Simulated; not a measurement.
The cell is YP, CsCl type; cell and atoms were relaxed with r2SCAN. The symmetry is Pm-3m (No. 221, cubic); a = 3.476 Å in the conventional setting, 21.00 Å³ an atom. Y has 8 P at 3.01 Å; P has 8 Y at 3.01 Å.

```cif
data_structure
_symmetry_space_group_name_H-M 'Pm-3m'
_symmetry_Int_Tables_number 221
_cell_length_a 3.4761
_cell_length_b 3.4761
_cell_length_c 3.4761
_cell_angle_alpha 90.000
_cell_angle_beta 90.000
_cell_angle_gamma 90.000
_cell_volume 42.00
loop_
_atom_site_label
_atom_site_type_symbol
_atom_site_symmetry_multiplicity
_atom_site_Wyckoff_symbol
_atom_site_fract_x
_atom_site_fract_y
_atom_site_fract_z
_atom_site_occupancy
Y1 Y 1 a 0.00000 0.00000 0.00000 1
P1 P 1 b 0.50000 0.50000 0.50000 1
```

The questions ask for values computed with an electronic-structure code on this geometry. All values are calculated for a non-magnetic cell, which may be hypothetical.

Given (8×8×8 mesh): PBE gives no gap: the lowest nominally empty band dips 0.57 eV below the top of the last filled one (its bottom at Γ–X (0.50 of the way from Γ), the top at M–Γ (0.25 of the way from M)), so the cell is a metal or semimetal at this level.

Question: How does the gap change from PBE to LDA (8×8×8)?

Answer: LDA gives no gap: the lowest nominally empty band dips 0.64 eV below the top of the last filled one (its bottom at Γ–X (0.50 of the way from Γ), the top at Γ), so the cell is a metal or semimetal at this level.

Question: How does the gap change from PBE to PBE+SOC (8×8×8)?

Answer: PBE+SOC gives no gap: the lowest nominally empty band dips 0.56 eV below the top of the last filled one (its bottom at Γ–X (0.50 of the way from Γ), the top at M–Γ (0.25 of the way from M)), so the cell is a metal or semimetal at this level.

Question: What does r2SCAN give for the gap (8×8×8 mesh)?

Answer: r2SCAN gives no gap: the lowest nominally empty band dips 0.33 eV below the top of the last filled one (its bottom at Γ–X (0.50 of the way from Γ), the top at M–Γ (0.25 of the way from M)), so the cell is a metal or semimetal at this level.

Question: Roughly how does the cost of the PBE+SOC run (8×8×8) compare with r2SCAN's (8×8×8)?

Answer: About 1.7 times as much (14 core-seconds against 8 core-seconds, on a shared machine).

Only the levels marked +SOC include spin-orbit coupling.

Where an edge lies off the special points, it is a point of the mesh or the k point where a search put PBE's edge or least direct gap, reused for the other functionals, whose own edges may lie a little apart.
